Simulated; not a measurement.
## From formation energies to a reaction energy: HfB

These are results of an electronic-structure code, DFT PBE, scalar-relativistic, plane waves, PAW, not measurements. All cells share a 420 eV cutoff and Γ-centred k meshes spaced at most about 0.3 Å⁻¹ (about 0.25 or finer for metals, 2π included). No spin polarisation.

The zero of energy is the elements' standard structures at the same level; no fitted shifts are applied.

All energies are static (0 K, no zero-point motion). These runs have no spin–orbit coupling, which can matter for Hf.

A trial structure of HfB (reached from: HfB type (Fm-3m) distorted into a subgroup, changed on relaxing; relaxed: space group Fm-3m (No. 225), a = 4.834 Å) has a formation energy of -0.418 eV/atom. At its composition the lowest mixture among the elements and 4 reference phases computed alike (others may be missing) consists of these:

```tsv
phase	source	ΔE_f (eV/atom)
Hf (solid)	element	-0.001
HfB2 (P6/mmm)	COD	-1.008
```

The lowest database cell of Hf (-0.001) lies slightly below the reference, hence the non-zero entry.

**Question.** Write the balanced decomposition and find its energy per atom, per formula unit and per mole of formula units.

**Answer.** Balancing Hf and B gives 2 HfB → Hf + HfB2. The left side holds 4 atoms, and the products take 1/4 (Hf) and 3/4 (HfB2) of them. The mixture therefore lies at 1/4 × (-0.001) + 3/4 × (-1.008) = -0.756 eV/atom. The reaction energy is -0.756 − (-0.418) = -0.338 eV/atom. Times 2 atoms that is -0.676 eV per HfB, and times 96.485 it is -65 kJ per mole of HfB. Decomposition is downhill, so the trial structure is unstable against this mixture.
